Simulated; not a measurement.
## Charge transition levels of Zr started on a Si site in α-quartz SiO2

Supercell of 72 atoms (a = 9.902 Å, b = 9.902 Å, c = 10.886 Å, α = 90.00°, β = 90.00°, γ = 120.00°), the single k point (¼, ¼, ¼) without its symmetry partners, the program with PAW and plane waves, without spin–orbit coupling. Each charge state was relaxed with PBEsol; other functionals are single points on PBEsol atoms; where several starts ran, each row takes the lowest. The valence top and gap of the host come from its small cell on a dense mesh, lined up by the mean potential. Energies hold the monopole and alignment terms (assumed dielectric constant 4.5) and put the Fermi level at the host's valence top.

PBEsol (host gap 5.72 eV):

| charge | energy less that of q = +1 (eV) | moment (μB) | nearest atoms to the placed atom or the middle of the vacant sites (Å) |
| --- | --- | --- | --- |
| +1* | 0.000 | 1.0 | O 1.93, O 1.94, O 1.94, O 1.94 |
| 0 | -0.326 | 0 (no spin) | O 1.93, O 1.93, O 1.94, O 1.94 |
| −1 | 5.967 | 1.0 | O 2.00, O 2.00, O 2.01, O 2.01 |

Problem. Where do the PBEsol transition levels lie? A level (q/q′) is [E(q′) − E(q)]/(q − q′).

Solution. Among the charges computed, from the valence top: (+1/0) at -0.33 eV (with a starred state), below the gap; (0/−1) at 6.29 eV, above the gap.

HSE06 (host gap 7.67 eV):

| charge | energy less that of q = 0 (eV) | moment (μB) | nearest atoms to the placed atom or the middle of the vacant sites (Å) |
| --- | --- | --- | --- |
| 0 | 0.000 | 0 (no spin) | O 1.93, O 1.93, O 1.94, O 1.94 |
| −1 | 7.611 | 1.0 | O 2.00, O 2.00, O 2.01, O 2.01 |

Problem. Where do the HSE06 transition levels lie? A level (q/q′) is [E(q′) − E(q)]/(q − q′).

Solution. Among the charges computed, from the valence top: (0/−1) at 7.61 eV.

Problem. By HSE06 the formation energies against the elements at the valence top are -0.51 eV (q = 0), 7.10 eV (q = −1). Which of these states is stable with the Fermi level 1.92 eV above the valence top?

Solution. E(q) + q·E_F gives -0.51 eV (q = 0), 5.18 eV (q = −1), so q = 0 (charges beyond the list could lie lower).

* the charge sits partly or wholly in a band of the host, so this cell can't place a level with this state, and a match or miss with it says little.

A level within a few tenths of an eV of an edge may be shallow, or near the edge only because that functional's gap is too small. A cell of this size at one k point can't place a shallow carrier.

Semilocal functionals tend to spread a hole or an electron that a hybrid traps, and a hybrid on PBEsol atoms lacks the distortion that traps it.

A level outside the gap means that one of its two charge states isn't stable for a Fermi level in the gap, in this cell.

Zirconium replaces silicon as an isovalent cation: formally Zr⁴⁺ has an empty 4d shell, so the neutral substitution needs no compensating carrier. The calculation gives no firm evidence of a deep acceptor or donor level. The longer Zr–O contacts in the negative state, 2.00–2.01 Å against 1.93–1.94 Å in the neutral one, suggest that the added electron has at least some Zr 4d character. Such an electron would weaken the bonds through Zr–O antibonding interaction and reduce the cation's attraction for oxygen. The moment fits one unpaired electron but doesn't show where it resides, and the HSE06 level at 7.61 eV is too close to the conduction edge to establish an electron trap.

The negative neutral formation energy, -0.51 eV, probably reflects zirconium's strong affinity for oxygen, since the reference is the elemental metal. It doesn't imply spontaneous or unlimited solubility in quartz, because competing ZrO2 or ZrSiO4 would cap the zirconium chemical potential well below that of the metal under oxidising conditions.

Wall time of the runs, where recorded: PBEsol single point (5 runs, 2 to 72 atoms), 2.1 to 27 s each on 2 to 8 threads, plus one NVIDIA GB300 GPU for 2 of the runs; PBEsol relaxation (3 runs, 72 atoms), 14 to 25 s each on one NVIDIA GB300 or H100 GPU, with 2 to 8 threads; HSE06 single point (7 runs, 2 to 72 atoms), 3.9 s to 23 min each on 2 to 8 threads, plus one NVIDIA GB300 or H100 GPU for 3 of the runs. They ran on 2 to 8 threads of AMD EPYC 7R13 or Arm Neoverse V2 (where recorded), plus one NVIDIA GB300 or H100 GPU for 8 of the runs. Each time covers all that its run computed. Some machines were shared, and the program was a development build.
